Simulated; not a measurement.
## Forms of GaSe4: one energy to predict

These are results of DFT PBE, scalar-relativistic, plane waves, PAW, not measurements. All cells share a 420 eV cutoff and Γ-centred k meshes spaced about 0.3 Å⁻¹ or finer (0.25 for metals, 2π included). No spin polarisation.

All energies are static (0 K, no zero-point motion). Rows are sorted by volume; energies count from the lowest form computed. Coordination counts Se atoms around Ga (those within 1.25 times the shortest such distance or 1.15 times the sum of covalent radii; the shortest distance is added where it is long for a bond).

| row | form | source | atoms | coordination | V (Å³/atom) | gap on mesh (eV) | ΔE (meV/atom) |
| --- | --- | --- | --- | --- | --- | --- | --- |
| 1 | P-3m1 | invented | 5 | Ga 6 | 21.9 | 0 | 140 |
| 2 | P4/mcc | invented | 10 | Ga 8 from 2.9 Å | 24.0 | 0 | 144 |
| 3 | P-3m1 | invented | 10 | Ga 3 | 27.3 | 0.41 | 0 |
| 4 | P-42_1c | invented | 10 | Ga 4 | 27.8 | 0 | ? |
| 5 | P4_2/mcm | invented | 10 | Ga 4 | 29.2 | 0 | 54 |

The cell of row 4:

```cif
data_structure
_symmetry_space_group_name_H-M 'P-42_1c'
_symmetry_Int_Tables_number 114
_cell_length_a 5.3398
_cell_length_b 5.3398
_cell_length_c 9.7446
_cell_angle_alpha 90.000
_cell_angle_beta 90.000
_cell_angle_gamma 90.000
_cell_volume 277.85
loop_
_atom_site_label
_atom_site_type_symbol
_atom_site_symmetry_multiplicity
_atom_site_Wyckoff_symbol
_atom_site_fract_x
_atom_site_fract_y
_atom_site_fract_z
_atom_site_occupancy
Ga1 Ga 2 a 0.50000 0.50000 0.50000 1
Se1 Se 8 e 0.81367 0.37840 0.89347 1
```

Question: Estimate the missing energy, and say where the row ranks.

Answer: 22 meV/atom, which puts it above row 3 and below row 5. Counting Se atoms around Ga, row 4 has Ga 4 and the lowest form (row 3) has Ga 3. Row 4 holds Se–Se pairs (shortest 2.38 Å); in the lowest form (row 3) the shortest Se–Se distance is 2.68 Å, near bonding range too.

An observed structure of this formula, if there is one, may be missing.

For metals, differences of a few meV/atom aren't resolved. Weakly bound directions are ill-defined at this level, which has no dispersion term (P-3m1 at 27.3 Å³/atom, P-42_1c, P4_2/mcm, P-3m1 at 21.9 Å³/atom), and this can change margins and order among such cells. Kohn–Sham gaps at this level usually fall short of measured ones. In P-3m1 at 21.9 Å³/atom an odd number of electrons in the primitive cell allows no gap without spin; a larger cell or a magnetic state could open one. Cells relaxed within their symmetry can be saddle points. Some candidate types were left out of the draw beforehand, so a known form may be missing.

Timing: 10 of the runs behind this (PBE cell relaxation; inputs of 5 to 10 atoms) took 41 s to 4.8 min of wall time each (median 2 min), on one thread of Intel Xeon at 2.7 GHz. Launch command: `dft run input.yaml --threads 1 --pin off --max-ram 2560MiB --backend cpu --events-out ev --progress --plain --runs-dir out`. The hosts were shared with other jobs. The program was a development build.
